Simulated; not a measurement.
All numbers below come from DFT PBE, scalar-relativistic, plane waves, PAW. Cutoff 420 eV, Γ-centred meshes of about 0.25 Å⁻¹ or finer for metals and 0.3 Å⁻¹ for insulators (2π included), Gaussian smearing. No spin polarisation.

A search over trial structures of Li₂ScS₂ gave this relaxed cell.

```cif
data_structure
_symmetry_space_group_name_H-M 'P-3m1'
_symmetry_Int_Tables_number 164
_cell_length_a 3.8105
_cell_length_b 3.8105
_cell_length_c 6.4360
_cell_angle_alpha 90.000
_cell_angle_beta 90.000
_cell_angle_gamma 120.000
_cell_volume 80.93
loop_
_atom_site_label
_atom_site_type_symbol
_atom_site_symmetry_multiplicity
_atom_site_Wyckoff_symbol
_atom_site_fract_x
_atom_site_fract_y
_atom_site_fract_z
_atom_site_occupancy
Li1 Li 2 d 0.33333 0.66667 0.63257 1
Sc1 Sc 1 a 0.00000 0.00000 0.00000 1
S1 S 2 d 0.33333 0.66667 0.23885 1
```

Q: Is this structure dynamically stable?

A: As far as tested, yes. The phonons on a 2×2×1 q mesh of the computed 5-atom cell show no imaginary mode. (Phonon run: 12×12×6 k mesh, Gaussian smearing of 0.10 eV.) After random moves of the atoms it relaxes back. The optical modes at Γ run from 191 to 412 cm⁻¹, and the highest mode on the mesh lies at 431 cm⁻¹. Li is surrounded by 3 S at 2.35 Å, 1 S at 2.53 Å, 3 Li at 2.78 Å and 3 Sc at 3.23 Å; Sc is surrounded by 6 S at 2.68 Å and 6 Li at 3.23 Å; S is surrounded by 3 Li at 2.35 Å, 1 Li at 2.53 Å and 3 Sc at 2.68 Å. The phonon run warned that its eigensolver hadn't fully converged.

An odd number of electrons in the primitive cell allows no gap without spin; a larger cell or a magnetic state could open one. Phonons of metals hang on the k mesh and the smearing.

Wall-clock times, where recorded: PBE cell relaxation (5 atoms), 32 s on one thread; PBE phonon run, 2 min on 3 threads. They ran on Intel Xeon Platinum 8375C (Ice Lake). Launch command of the longer: `dft run input.yaml --threads 3 --pin off --max-ram 7680MiB --backend cpu --events-out ev --progress --plain --runs-dir out`. Each time covers all that its run computed. The hosts were shared, so the times are rough. The program was a development build.
